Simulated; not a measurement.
# Thickness series of a Zn/BN/Cu junction

Wanted: T(E), the conductance and its decay constant for Zn/BN/Cu. The lower electrode is Zn hcp(0001), the upper one Cu fcc(111); the barrier is BN zinc blende(111) (whole bilayers). In the first transport cell, after relaxation, the nearest pair of electrode and barrier is Zn–N at 2.61 Å, at a slant, too long for a bond, at the lower face and Cu–B at 2.49 Å, at a slant, at the upper one. A gap without bonds adds to the barrier. All share a net of side 2.613 Å, which strains the lower electrode by -1.8 %, the upper one by +1.8 % and the barrier by +1.8 %, against typed lattice constants near PBE's. The first steps treat the bulk electrodes alone.

Program: an electronic-structure code. Level of theory: PBE DFT, plane waves, PAW files, in the first sound run; inputs show where later runs differ. Results are calculated unless marked as measured.

This is a report of a sequence of runs, with most program output left out.

**1. The structure**

The structure is hexagonal, space group P6_3/mmc (No. 194). Conventional cell: a = 2.613 Å, b = 2.613 Å, c = 5.011 Å, α = 90.00°, β = 90.00°, γ = 120.00°. Nearest to Zn lie 12 Zn at 2.61 to 2.92 Å.

**2. Layer spacing of the electrode, 2 atoms, electrode Zn hcp(0001)**

The electrode is held to the junction's net and relaxed along the normal; its spacing is used for the ideal lead layers.

The input, input.yaml:

```yaml
crystal:
  lattice:
    - [2.613, 0.0, 0.0]
    - [-1.3065, 2.2629243801, 0.0]
    - [0.0, 0.0, 5.0112236842]
  atoms:
    - { symbol: Zn, position: [0.0, 0.0, 0.0] }
    - { symbol: Zn, position: [0.3333333333, 0.6666666667, 0.5] }
kpoints:
  mp_grid: { grid: [18, 18, 6] }
scf:
  occupations: { method: fermi_dirac, width: 0.1 }
  max_iter: 150
hamiltonian:
  xc: pbe
relax:
  f_tol: 0.01
  max_steps: 40
  cell: { fix: [a, b, angles] }
```

Launch:

```
$ dft run input.yaml --threads 4 --pin off --max-ram 10240MiB --backend cpu --events-out ev --progress --plain --runs-dir out
```

Wall time 4.2 s (4 threads of Arm Neoverse V2, shared host); peak memory 0.37 GiB.

Step by step:

```tsv
step	energy less that of the first step (eV)	largest force component (eV/Å)	pressure (GPa)	volume (Å³)
1	0.0000	0.0000	2.51	29.63
2	-0.0042	0.0000	1.66	30.09
3	-0.0048	0.0000	1.20	30.38
4	-0.0048	0.0000	1.15	30.41
5*	-0.0053	0.0000	1.15	30.41
```

Relaxation steps marked * repeat the geometry before them on a plane-wave basis chosen anew for their cell, so energy and pressure can jump there.

The run keeps the 24 symmetry operations that it works with, so distortions that break them were not tested.

```tsv
conventional cell, symmetrised	before	after	change
a (Å)	2.613	2.613	+0.0 %
b (Å)	2.613	2.613	+0.0 %
c (Å)	5.011	5.143	+2.6 %
volume (Å³/atom)	14.82	15.20	+2.6 %
```

The relaxed structure:

```xyz
2
Lattice="2.6130 0.0000 0.0000 -1.3065 2.2629 0.0000 0.0000 0.0000 5.1427" Properties=species:S:1:pos:R:3 pbc="T T T"
Zn    0.0000    0.0000    0.0000
Zn    0.0000    1.5086    2.5713
```

This step gave:

```
free energy  : -6638.0684 eV
Fermi energy : 10.92 eV
pressure     : 1.152 GPa
```

The cell grew by 2.6 % in volume.

**3. The strained electrode, 3 atoms, electrode Cu fcc(111)**

System of this step: Cu. Symmetry: R-3m, No. 166, trigonal system. Conventional cell: a = 2.613 Å, b = 2.613 Å, c = 6.208 Å, α = 90.00°, β = 90.00°, γ = 120.00°. Nearest to Cu lie 12 Cu at 2.56 to 2.61 Å.

input.yaml, the sections that differ from step 2:

```yaml
crystal:
  lattice:
    - [2.613, 0.0, 0.0]
    - [-1.3065, 2.2629243801, 0.0]
    - [0.0, 0.0, 6.208123845]
  atoms:
    - { symbol: Cu, position: [0.0, 0.0, 0.0] }
    - { symbol: Cu, position: [0.3333333333, 0.6666666667, 0.3333333333] }
    - { symbol: Cu, position: [0.6666666667, 0.3333333333, 0.6666666667] }
kpoints:
  mp_grid: { grid: [18, 18, 5] }
# scf, hamiltonian, relax: as in step 2
```

Run time: 7.7 s. Hardware: 4 threads; peak memory 0.46 GiB; 30 s of CPU time.

Little changed from the start: no atom moved by 0.005 Å and no cell edge by 0.1 %.

This step gave:

```yaml
free_energy: -19875.5209 eV
fermi_energy: 16.06 eV
pressure: -2.827 GPa
```

**4. Relaxation**

System of this step: Zn/BN/Cu. The cell holds 16 atoms: 4 Zn, 4 N, 4 B and 4 Cu. Its edges and angles: a = 2.613 Å, b = 2.613 Å, c = 39.348 Å, α = 90.0°, β = 90.0°, γ = 120.0°. Vacuum lies along c.

The starting distances are typed guesses, too rough for a quantity that is exponential in distance. A short slab in vacuum serves: only the barrier and the layers next to it are taken over, and later cells can add or drop layers in the barrier's middle. The dipole correction removes the field that unlike faces would set up across the vacuum.

The input, input.yaml:

```yaml
crystal:
  lattice:
    - [2.613, 0.0, 0.0]
    - [-1.3065, 2.2629243801, 0.0]
    - [0.0, 0.0, 39.3477836403]
  atoms:
    - { symbol: Zn, position: [0.33333333, 0.66666667, 0.2033151365] }
    - { symbol: Zn, position: [0.0, 0.0, 0.2669937382] }
    - { symbol: Zn, position: [0.33333333, 0.66666667, 0.3306723398] }
    - { symbol: Zn, position: [0.0, 0.0, 0.3943509415] }
    - { symbol: "N", position: [0.33333333, 0.66666667, 0.4269416369] }
    - { symbol: B, position: [0.66666667, 0.33333333, 0.4400896114] }
    - { symbol: "N", position: [0.66666667, 0.33333333, 0.4795335347] }
    - { symbol: B, position: [0.0, 0.0, 0.4926815092] }
    - { symbol: "N", position: [0.0, 0.0, 0.5321254325] }
    - { symbol: B, position: [0.33333333, 0.66666667, 0.5452734069] }
    - { symbol: "N", position: [0.33333333, 0.66666667, 0.5847173303] }
    - { symbol: B, position: [0.66666667, 0.33333333, 0.5978653047] }
    - { symbol: Cu, position: [0.0, 0.0, 0.6389091702] }
    - { symbol: Cu, position: [0.33333333, 0.66666667, 0.691501068] }
    - { symbol: Cu, position: [0.66666667, 0.33333333, 0.7440929658] }
    - { symbol: Cu, position: [0.0, 0.0, 0.7966848635] }
kpoints:
  mp_grid: { grid: [12, 12, 1] }
scf:
  occupations: { method: fermi_dirac, width: 0.1 }
  max_iter: 150
hamiltonian:
  xc: pbe
efield:
  axis: 3
  dipole_correction: true
relax:
  f_tol: 0.04
  max_steps: 60
output:
  forces: true
```

Wall time 92 s (4 threads); peak memory 0.98 GiB.

Step by step:

```tsv
step	energy less that of the first step (eV)	largest force component (eV/Å)
1	0.0000	7.7399
2	-1.3032	4.6018
3	-2.1078	1.3545
4	-2.3847	0.8154
5	-2.4967	0.3753
6	-2.5594	0.1850
7	-2.5814	0.1157
8	-2.5860	0.0510
9	-2.5862	0.0115
```

The run keeps the 6 symmetry operations that it works with, so distortions that break them were not tested.

The atoms that moved most (Å):

```tsv
atom	dx	dy	dz	length
Zn1	0.000	0.000	-0.932	0.932
Zn2	0.000	0.000	-0.885	0.885
Zn3	0.000	0.000	-0.796	0.796
Zn4	0.000	0.000	-0.716	0.716
Cu14	0.000	0.000	0.574	0.574
Cu15	0.000	0.000	0.552	0.552
Cu13	0.000	0.000	0.546	0.546
Cu16	0.000	0.000	0.523	0.523
```

This step gave:

* free energy: -41942.4697 eV
* Fermi energy: 7.302 eV

The largest force component on a free atom ends at 0.012 eV/Å. At one or more of this run's solves the program warned of density in the dipole ramp over its bound, where dipole, forces and levels can be off.

**5. Transmission over a wide range of energy**

This step: PBE DFT, plane waves, PAW files; ballistic transmission by layer matching between semi-infinite leads.

System of this step: Zn/BN/Cu. The cell holds 27 atoms: 11 Zn, 4 N, 4 B and 8 Cu. Its edges and angles: a = 2.613 Å, b = 2.613 Å, c = 65.118 Å, α = 90.0°, β = 90.0°, γ = 120.0°. Regions: left electrode, 11 atoms (11 Zn); barrier, 8 atoms (4 N and 4 B); right electrode, 8 atoms (8 Cu). Vacuum lies along c.

The relaxed core is set between ideal electrode layers (this cell holds 8 atomic planes between the electrodes; where that differs from the relaxed slab, whole periods were copied in or cut out without a new relaxation), which the solver continues as semi-infinite leads. A wide energy window on a coarse mesh (18×18) shows where the Fermi level lies against the barrier's bands; the projected density of states shows how far the metals' states reach in.

The input, input.yaml:

```yaml
crystal:
  lattice:
    - [2.613, 0.0, 0.0]
    - [-1.3065, 2.2629243801, 0.0]
    - [0.0, 0.0, 65.1179809525]
  atoms:
    - { symbol: Zn, position: [0.0, 0.0, 0.1074971904] }
    - { symbol: Zn, position: [0.33333333, 0.66666667, 0.1469847161] }
    - { symbol: Zn, position: [0.0, 0.0, 0.1864722417] }
    - { symbol: Zn, position: [0.33333333, 0.66666667, 0.2259597673] }
    - { symbol: Zn, position: [0.0, 0.0, 0.265447293] }
    - { symbol: Zn, position: [0.33333333, 0.66666667, 0.3049348186] }
    - { symbol: Zn, position: [0.0, 0.0, 0.3444223442] }
    - { symbol: Zn, position: [0.33333333, 0.66666667, 0.3839098699] }
    - { symbol: Zn, position: [0.0, 0.0, 0.4233973955] }
    - { symbol: Zn, position: [0.33333333, 0.66666667, 0.4628849211] }
    - { symbol: Zn, position: [0.0, 0.0, 0.5025857398] }
    - { symbol: "N", position: [0.33333333, 0.66666667, 0.5353493823] }
    - { symbol: B, position: [0.66666667, 0.33333333, 0.5420713261] }
    - { symbol: "N", position: [0.66666667, 0.33333333, 0.5672430024] }
    - { symbol: B, position: [0.0, 0.0, 0.5746878316] }
    - { symbol: "N", position: [0.0, 0.0, 0.5994307672] }
    - { symbol: B, position: [0.33333333, 0.66666667, 0.6069248767] }
    - { symbol: "N", position: [0.33333333, 0.66666667, 0.6317456695] }
    - { symbol: B, position: [0.66666667, 0.33333333, 0.6393545628] }
    - { symbol: Cu, position: [0.0, 0.0, 0.6697429377] }
    - { symbol: Cu, position: [0.33333333, 0.66666667, 0.7019573892] }
    - { symbol: Cu, position: [0.66666667, 0.33333333, 0.7337149592] }
    - { symbol: Cu, position: [0.0, 0.0, 0.7654725293] }
    - { symbol: Cu, position: [0.33333333, 0.66666667, 0.7972300994] }
    - { symbol: Cu, position: [0.66666667, 0.33333333, 0.8289876694] }
    - { symbol: Cu, position: [0.0, 0.0, 0.8607452395] }
    - { symbol: Cu, position: [0.33333333, 0.66666667, 0.8925028096] }
kpoints:
  mp_grid: { grid: [12, 12, 1] }
scf:
  occupations: { method: fermi_dirac, width: 0.1 }
  max_iter: 150
hamiltonian:
  xc: pbe
output:
  transmission:
    kmesh: [18, 18]
    e_range: [-2, 3]
    de: 0.1
    leads: [[4, 6], [23, 24]]
  dos: { projected: true, e_range: [-6, 5], de: 0.05 }
  write_potential: true
  write_density: true
  volumetric_format: npy
  elf: true
```

Wall time 2 min (4 threads); peak memory 2.6 GiB; 8 min of CPU time.

This step gave:

* free energy: -91676.4368 eV
* Fermi energy: 9.553 eV
* level to which the leads are filled: 0 eV from the Fermi level
* transmission at the Fermi level (a spin, zone mean): 0.02719
* channels of the lower lead: 0.5401
* channels of the upper lead: 0.8241
* potential step in the lower lead: 117.1 meV
* potential step in the upper lead: 28.5 meV

One spin. The transmission, zone mean by energy, zero at the Fermi level:

energy (eV), transmission, zone mean and a bar:
```
    -2.00      0.098 #####################
    -1.90      0.091 ####################
    -1.70      0.083 ##################
    -1.60      0.110 ########################
    -1.50      0.116 #########################
    -1.30      0.138 ##############################
    -1.20      0.129 ############################
    -1.10      0.113 #########################
    -0.90      0.086 ###################
    -0.80      0.076 #################
    -0.60      0.059 #############
    -0.50      0.054 ############
    -0.40      0.049 ##########
    -0.20      0.032 #######
    -0.10      0.029 ######
     0.00      0.027 ######
     0.20      0.025 #####
     0.30      0.026 #####
     0.40      0.013 ###
     0.60      0.006 #
     0.70      0.005 #
     0.80      0.004 #
     1.00      0.003 
     1.10      0.002 
     1.20      0.001 
     1.40      0.001 
     1.50      0.001 
     1.60      0.001 
     1.80      0.001 
     1.90      0.002 
     2.10      0.004 #
     2.20      0.002 
     2.30      0.002 
     2.50      0.004 #
     2.60      0.003 
     2.70      0.003 
     2.90      0.003 
     3.00      0.003
```

One spin. Table of open channels, zone mean by energy, zero at the Fermi level:

```tsv
energy (eV)	lower lead	upper lead
-2.00	0.772	1.63
-1.90	0.781	1.67
-1.70	0.744	1.98
-1.60	0.762	2.13
-1.50	0.799	1.35
-1.30	0.707	0.577
-1.20	0.707	0.577
-1.10	0.725	0.614
-0.90	0.725	0.679
-0.80	0.725	0.679
-0.60	0.762	0.713
-0.50	0.707	0.75
-0.40	0.707	0.787
-0.20	0.614	0.806
-0.10	0.540	0.806
0.00	0.540	0.824
0.20	0.540	0.824
0.30	0.577	0.824
0.40	0.627	0.806
0.60	0.781	0.880
0.70	0.781	0.880
0.80	0.670	0.880
1.00	0.855	0.880
1.10	0.873	0.843
1.20	0.880	0.843
1.40	0.954	0.843
1.50	0.972	0.824
1.60	1.05	0.833
1.80	1.18	0.870
1.90	1.14	0.852
2.10	1.12	0.778
2.20	1.23	0.778
2.30	1.15	0.759
2.50	1.14	0.741
2.60	1.09	0.741
2.70	1.23	0.722
2.90	1.23	0.685
3.00	1.27	0.667
```

Transmission over k1 and k2. At 0.0000 eV from the Fermi level.

Ten even steps from '0' (0.000) to '9' (0.449):
```
000000000000000000
000000000000000000
000000000000000000
000000000000000000
000000111000000000
000001233210000000
000001379731000000
000001390093100000
000000270007200000
000000139009310000
000000013797310000
000000001233210000
000000000011100000
000000000000000000
000000000000000000
000000000000000000
000000000000000000
000000000000000000
```
Columns: k1 (b1) from -0.5 to 0.444; rows upwards: k2 (b2) from -0.5 to 0.444.

Open channels of the lower lead over k1 and k2. At 0.0000 eV from the Fermi level.

Ten even steps from '0' (0.00) to '9' (1.00):
```
000000000000099900
000000000000009900
900099999000999099
900999999990099999
900999999999009909
900999999999900900
000999999999990000
000999999999999000
000099999999999000
000099999999999900
000009999999999900
900900999999999900
990990099999999900
999999009999999900
999099900099999000
000990000000000000
000999000000000000
000999900000999900
```
Columns: k1 (b1) from -0.5 to 0.444; rows upwards: k2 (b2) from -0.5 to 0.444.

Open channels of the upper lead over k1 and k2. At 0.0000 eV from the Fermi level.

Values, 12 rows by 16 columns, each cell a mean:
```
1.00 1.00 1.00 1.00 1.00 1.00 1.00 1.00 1.00 1.00 0.67 0.00 0.00 0.00 0.00 0.59
1.00 1.00 1.00 1.00 1.00 1.00 1.00 1.00 1.00 1.00 0.89 0.37 0.00 0.00 0.00 0.00
1.00 1.00 1.00 1.00 1.00 1.00 1.00 1.00 1.00 1.00 1.00 1.00 0.63 0.11 0.00 0.00
1.00 1.00 1.00 1.00 1.00 1.00 1.00 1.00 1.00 1.00 1.00 1.00 1.00 0.78 0.15 0.00
1.00 1.00 1.00 1.00 1.00 1.00 1.00 0.70 0.70 1.00 1.00 1.00 1.00 1.00 1.00 1.00
1.00 1.00 1.00 1.00 1.00 1.00 1.00 0.11 0.04 0.48 1.00 1.00 1.00 1.00 1.00 1.00
1.00 1.00 1.00 1.00 1.00 1.00 1.00 1.00 0.33 0.48 1.00 1.00 1.00 1.00 1.00 1.00
0.93 0.33 0.56 1.00 1.00 1.00 1.00 1.00 1.00 1.00 1.00 1.00 1.00 1.00 1.00 1.00
0.89 0.00 0.00 0.30 0.85 1.00 1.00 1.00 1.00 1.00 1.00 1.00 1.00 1.00 1.00 1.00
0.89 0.00 0.00 0.00 0.19 0.78 1.00 1.00 1.00 1.00 1.00 1.00 1.00 1.00 1.00 1.00
0.93 0.26 0.00 0.00 0.00 0.00 0.78 1.00 1.00 1.00 1.00 1.00 1.00 1.00 1.00 1.00
1.00 0.93 0.67 0.67 0.67 0.67 0.93 1.00 1.00 1.00 1.00 1.00 1.00 1.00 1.00 1.00
```
Columns: k1 (b1) from -0.5 to 0.444; rows upwards: k2 (b2) from -0.5 to 0.444.

Projected DOS an atom over height of the atomic layer and energy from the Fermi level. Layers: Zn Zn Zn Zn Zn Zn Zn Zn Zn Zn Zn BN N B N B N B Cu Cu Cu Cu Cu Cu Cu Cu; projections on atoms miss part of the total, and the computed bands can run out at the top of the range; a column is the mean of 2 neighbouring layers, the last of those left over.

Values in states/eV, 22 rows by 13 columns, each cell a mean:
```
0.04 0.03 0.03 0.03 0.05 0.05 0.06 0.11 0.17 0.14 0.16 0.13 0.13
0.07 0.04 0.05 0.05 0.05 0.05 0.03 0.05 0.07 0.10 0.14 0.14 0.12
0.07 0.05 0.05 0.05 0.06 0.04 0.01 0.02 0.05 0.09 0.12 0.13 0.06
0.07 0.08 0.07 0.07 0.07 0.05 0.01 0.01 0.07 0.12 0.07 0.07 0.06
0.09 0.08 0.08 0.08 0.08 0.07 0.01 0.01 0.07 0.12 0.06 0.07 0.08
0.13 0.10 0.09 0.10 0.11 0.09 0.01 0.01 0.09 0.13 0.07 0.09 0.10
0.14 0.14 0.15 0.14 0.14 0.08 0.01 0.01 0.10 0.12 0.13 0.13 0.17
0.13 0.14 0.13 0.14 0.13 0.08 0.01 0.01 0.09 0.11 0.19 0.17 0.19
0.08 0.11 0.13 0.10 0.08 0.07 0.01 0.02 0.15 0.14 0.19 0.19 0.21
0.05 0.06 0.06 0.06 0.08 0.11 0.02 0.02 0.17 0.19 0.22 0.22 0.25
0.06 0.05 0.05 0.06 0.10 0.17 0.04 0.03 0.18 0.28 0.29 0.30 0.32
0.10 0.09 0.09 0.09 0.08 0.18 0.08 0.04 0.14 0.38 0.38 0.38 0.41
0.14 0.13 0.13 0.12 0.11 0.15 0.09 0.04 0.07 0.56 1.03 1.18 1.56
0.15 0.19 0.16 0.19 0.16 0.19 0.13 0.04 0.07 3.32 4.19 3.99 4.69
0.16 0.13 0.17 0.14 0.16 0.35 0.28 0.13 0.11 3.87 3.31 3.32 3.69
0.22 0.17 0.16 0.18 0.19 0.30 0.30 0.20 0.18 4.08 3.79 3.84 3.96
0.23 0.22 0.21 0.22 0.23 0.31 0.37 0.26 0.20 3.05 2.84 2.87 2.37
0.22 0.26 0.25 0.25 0.22 0.29 0.42 0.39 0.31 2.29 2.18 2.17 1.89
0.22 0.19 0.18 0.19 0.18 0.34 0.45 0.47 0.32 1.59 1.46 1.47 1.15
0.23 0.19 0.19 0.19 0.22 0.31 0.52 0.50 0.38 0.75 0.79 0.78 0.56
0.23 0.22 0.22 0.24 0.23 0.24 0.35 0.33 0.36 0.34 0.38 0.37 0.28
0.21 0.20 0.22 0.20 0.20 0.32 0.44 0.55 0.45 0.23 0.25 0.25 0.20
```
Columns: height of the atomic layer (Å) from 8.29 to 57.1 (not evenly spaced); rows upwards: energy from the Fermi level (eV) from -6 to 5.

ELF in the ca plane at fractional y = 0.667, with atoms of Zn and N and B and Cu within 0.2 Å of it. It is the smooth field of the valence electrons, not physical close to the nuclei.

Values, 5 rows by 16 columns, each cell a mean:
```
0.24 0.19 0.20 0.26 0.29 0.25 0.20 0.16 0.15 0.37 0.41 0.85 0.37 0.66 0.18 0.34
0.22 0.22 0.22 0.22 0.21 0.22 0.23 0.18 0.37 0.65 0.29 0.65 0.27 0.68 0.31 0.64
0.21 0.34 0.32 0.18 0.04 0.18 0.32 0.26 0.66 0.63 0.16 0.16 0.10 0.34 0.57 0.62
0.21 0.38 0.35 0.18 0.01 0.18 0.35 0.29 0.67 0.51 0.16 0.07 0.08 0.22 0.61 0.49
0.21 0.24 0.24 0.21 0.15 0.20 0.25 0.19 0.49 0.73 0.22 0.49 0.21 0.63 0.41 0.74
```
Columns run along c (16.0 Å, from fractional 0.40 to 0.64 of the cell), rows up along a (2.6 Å). Atoms in or near the plane, at fractional coordinates: Zn at (0.46, 0.33), N at (0.54, 0.33), B at (0.61, 0.33), N at (0.63, 0.33).

Valence density in the ca plane at fractional y = 0.667, with atoms of Zn and N and B and Cu within 0.2 Å of it. It is the smooth field of the valence electrons, not physical close to the nuclei.

Values in e/Å³, 5 rows by 16 columns, each cell a mean:
```
 0  0  1  0  1  0  0  0  1  1  0  0  0  1  0  1
 1  0  1  0  1  0  1  0  0  1  0  1  0  1  0  1
 2  0  0  0  0  1  2  1  0  0  3 14  0  0  0  0
 3  0  0  0  0  1  3  1  0  0  4 23  0  0  0  0
 1  0  0  0  1  0  1  1  0  0  1  2  0  0  0  0
```
Columns run along c (16.0 Å, from fractional 0.53 to 0.78 of the cell), rows up along a (2.6 Å). Atoms in or near the plane, at fractional coordinates: N at (0.54, 0.33), B at (0.61, 0.33), N at (0.63, 0.33), Cu at (0.70, 0.33).

Electrostatic potential energy in the ca plane at fractional y = 0.667, with atoms of Zn and N and B and Cu within 0.2 Å of it. With pseudopotentials it is smooth inside the atoms' cores, unlike the true potential.

Ten even steps from '0' (-43 eV) to '9' (12 eV), each cell a mean:
```
99986579999999999865689998889987789988999988
99986579999999999865689998889987789988999988
99997789998767999977899998899998899988899988
89999999996334799999999953699999999974378635
69999999984102699999999710289999999850036200
69999999984112699999999710289999999850036200
89999999996324799998999843699999999973368524
99997789998667999987899998899998899988789888
```
Columns run along c (16.0 Å, from fractional 0.40 to 0.64 of the cell; values clipped at the 3rd and 97th percentile), rows up along a (2.6 Å). Atoms in or near the plane, at fractional coordinates: Zn at (0.46, 0.33), N at (0.54, 0.33), B at (0.61, 0.33), N at (0.63, 0.33).

At the Fermi level the transmission is 0.027, as a zone mean for one spin on this coarse mesh. At the Fermi level the layers of this cell's barrier hold from 0.010 to 0.33 states an eV and atom. In the worse lead the potential repeats within 117 meV, which the program flags as too much for a lead, so G carries that doubt.

(Part 1 of 3 ends here.)

[Logs are printed without paths, hosts, clocks, repeated set-up lines and the standing remarks that a program may print on its own settings, such as how far it seeks lower states.]

[Hosts, paths, dates, database ids (printed as entryN), source tags and the programs' standing remarks are cut or masked in the printed files.]
